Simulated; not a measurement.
# A trial form of Be₂S

These are results of DFT PBE, scalar-relativistic, plane waves, PAW, not measurements. Cutoff 420 eV, Gaussian smearing, Γ-centred meshes. Cell and atoms relax first on a coarse mesh, the cell is then made exact in the group found at 0.06 to 0.08 Å, and last on a converged mesh; the steps can't lower the symmetry of their start. No spin polarisation.

The guess for Be₂S was proposed by analogy with related compounds (P-6m2, No. 187). Its size is a guess.

Space group P-6m2 (No. 187). a = 3.300 Å, b = 3.300 Å, c = 3.850 Å, α = 90.00°, β = 90.00°, γ = 120.00°
```csv
atom,site,symmetry,x,y,z
Be,2h,3m.,0.3333,0.6667,0.7730
S,1a,-6m2,0.0000,0.0000,0.0000
```

The zero of energy is the elements' standard structures at the same level; no fitted shifts are applied.

Question: Which structure results?

Answer: The symmetry stays P-6m2 (No. 187). The volume per atom grows by 12.5 %, from 12.1 to 13.6 Å³. The shortest distance goes from 1.75 Å (Be–Be) to 2.09 Å (Be–Be). The ratio c/a of the conventional cell changes by a factor of 1.17. Conventional cell: a = 3.255 Å, c = 4.449 Å. Be has 1 Be at 2.09 Å, 3 S at 2.22 Å and 1 Be at 2.36 Å; S is surrounded by 6 Be at 2.22 Å.

```xyz
3
Lattice="3.2555 0.0000 0.0000 -1.6277 2.8193 0.0000 0.0000 0.0000 4.4492" Properties=species:S:1:pos:R:3 pbc="T T T"
Be    0.0000    1.8796    3.2674
Be    0.0000    1.8796    1.1818
S     0.0000    0.0000    0.0000
```

Question: Give its energy and gap.

Answer:

| Quantity | Value |
| --- | --- |
| Formation energy | +0.01 eV/atom |
| Gap on the 12×12×8 mesh of the 3-atom cell | 0 eV (a metal) |

The formation energy is too near zero to say whether this cell lies below the elements.

The last run used Gaussian smearing of 0.10 eV. For metals, differences of a few meV/atom aren't resolved. The reference form of S is held partly by dispersion forces, which this level lacks. A structure relaxed within its symmetry needn't be a true minimum. Another cell of the same search, in Pnma, lies 0.35 eV/atom lower, so this cell isn't the stable form at this level.

Time and hardware: 3 of the runs behind this (PBE cell relaxation; inputs of 3 to 12 atoms) took 8.4 s to 4 min of wall time each, on one thread of Intel Xeon at 2.7 GHz. Launch command: `dft run input.yaml --threads 1 --pin off --max-ram 2560MiB --backend cpu --events-out ev --progress --plain --runs-dir out`. The hosts were shared, so the times are rough. The program was a development build.
